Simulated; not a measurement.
Theory: DFT PBE, scalar-relativistic, plane waves, PAW. Settings: cutoff 420 eV, Γ-centred meshes spaced at most about 0.3 Å⁻¹, and about 0.25 Å⁻¹ or finer for metals (2π included), Gaussian smearing. Spin is collinear in cells that carry moments; the others ran without spin or lost their moments.

These are static total energies at zero pressure.

**Question.** Which of these relaxed structures of Li3IrSe3 is the lowest in energy?
A.
(no moments)
```xyz
7
Lattice="6.7979 0.0000 0.0000 -3.3990 5.8872 0.0000 0.0000 0.0000 3.4348" Properties=species:S:1:pos:R:3 pbc="T T T"
Li    2.6074    0.0000    0.0000
Li   -1.3037    2.2581    0.0000
Li    2.0953    3.6291    0.0000
Ir    0.0000    0.0000    0.0000
Se    4.8848    0.0000    1.7174
Se   -2.4424    4.2304    1.7174
Se    0.9565    1.6568    1.7174
```

B.
(no moments)
```xyz
7
Lattice="4.7637 0.0000 0.0000 0.0000 4.7637 0.0000 0.0000 0.0000 7.2420" Properties=species:S:1:pos:R:3 pbc="T T T"
Li    2.3819    0.0000    3.2950
Li    0.0000    2.3819    3.2950
Li    0.0000    0.0000    6.6099
Ir    2.3819    2.3819    4.9334
Se    2.3819    0.0000    5.8375
Se    0.0000    2.3819    5.8375
Se    2.3819    2.3819    2.4189
```

C.
(parallel moments up to 0.5 μB)
```xyz
7
Lattice="5.2159 0.0000 0.0000 0.0000 5.2159 0.0000 0.0000 0.0000 5.2159" Properties=species:S:1:pos:R:3 pbc="T T T"
Li    2.6079    0.0000    0.0000
Li    0.0000    2.6079    0.0000
Li    0.0000    0.0000    2.6079
Ir    2.6079    2.6079    2.6079
Se    0.0000    2.6079    2.6079
Se    2.6079    0.0000    2.6079
Se    2.6079    2.6079    0.0000
```

D.
(no moments)
```xyz
7
Lattice="2.7636 0.0000 0.0000 0.0000 4.1925 0.0000 0.0000 0.0000 12.1176" Properties=species:S:1:pos:R:3 pbc="T T T"
Li    0.0000    0.0000    0.0000
Li    1.3818    2.0963    4.6688
Li    1.3818    2.0963    7.4488
Ir    0.0000    0.0000    6.0588
Se    1.3818    2.0963    0.0000
Se    0.0000    0.0000    3.6373
Se    0.0000    0.0000    8.4803
```

**Answer.** A. The next of these, B, lies 10 meV/atom higher. Forms: A P-62m; B P4mm; D Pmmm; C Pm-3m. Counting Se atoms around Ir and Li (those within 1.25 times the shortest such distance or 1.15 times the sum of covalent radii; a slash parts the counts of unlike sites): A has Li 6, Ir 6; B has Li 3/4, Ir 5; D has Li 4, Ir 2; C has Li 4, Ir 6. All come from invented guesses. The lowest form computed isn't among them: it has space group P3m1 (No. 156), 18.6 Å³/atom and lies 46 meV/atom below the best shown.

For metals, differences of a few meV/atom aren't resolved. Weakly bound directions are ill-defined at this level, which has no dispersion term (P4mm, Pmmm), and this can change margins and order among such cells. These runs have no spin–orbit coupling, which can matter for Ir. The magnetic state reached may not be the lowest. Cells relaxed within their symmetry can be saddle points. Some candidate types were left out of the draw beforehand, so a known form may be missing.
